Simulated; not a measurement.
The elements of this relaxed trial crystal are hidden behind letters.

```
lattice vectors (Å)
  -2.9864    2.9864    5.9721
   2.9864   -2.9864    5.9721
   2.9864    2.9864   -5.9721
fractional positions
X 0.5000 0.5000 0.0000
Z 0.7500 0.2500 0.5000
Z 0.2500 0.7500 0.5000
Z 0.0000 0.0000 0.0000
Q 0.0000 0.5000 0.5000
Q 0.7459 0.7459 0.0000
Q 0.5000 0.0000 0.5000
Q 0.2541 0.2541 0.0000
```

Level of theory: DFT PBE, scalar-relativistic, plane waves, PAW. The final run on the 8-atom cell used 420 eV, a Γ-centred 10×10×10 mesh, 0.10 eV smearing and no spin polarisation.

- Space group: I4/mmm (No. 139)
- Conventional cell: a = 5.973 Å, c = 11.944 Å
- Volume per atom: 26.63 Å³
- Density: 6.77 g/cm³
- Energy over the elements: −0.51 eV/atom
- Gap on the 10×10×10 mesh of the 8-atom cell: 0.02 eV by band count, less than the smearing, so the run treats it as a metal

Energies are uncorrected and count from the elements' standard states at the same level.

Problem. X is a p-block element of period 5, Z is a p-block element of period 6 and Q is a p-block element of period 3. Which elements are they?

Solution. X = Sn, Z = Pb, Q = S, so the formula is SnPb3S4. Density times volume gives a mean mass of 6.77 × 26.63/1.6605 = 108.6 u per atom, and this set has 108.6 u. Around Sn lie 6 S at 2.94–2.99 Å; Pb on a site of symmetry -4m2 has 6 S at 2.99 Å; around S on a site of symmetry mmm lie 4 Pb at 2.99 Å and 2 Sn at 2.99 Å; 2 more sites not described. Other sets within the hints have nearly the same mass, so mass alone doesn't settle it; this one was computed.

These runs have no spin–orbit coupling, which can matter for Pb. A structure relaxed within its symmetry needn't be a true minimum.

Wall times with 8 atoms in the input, where recorded: PBE single point, 21 s; PBE cell relaxation (2 runs), 5.1 to 6.4 min each. They ran on one thread of Intel Xeon at 2.5 GHz (Skylake/Cascade Lake). Launch command: `dft run input.yaml --threads 1 --pin off --max-ram 2560MiB --backend cpu --events-out ev --progress --plain --runs-dir out`. The times give a sense of scale, and aren't a controlled comparison. The hosts were shared with other jobs. The program was a development build.
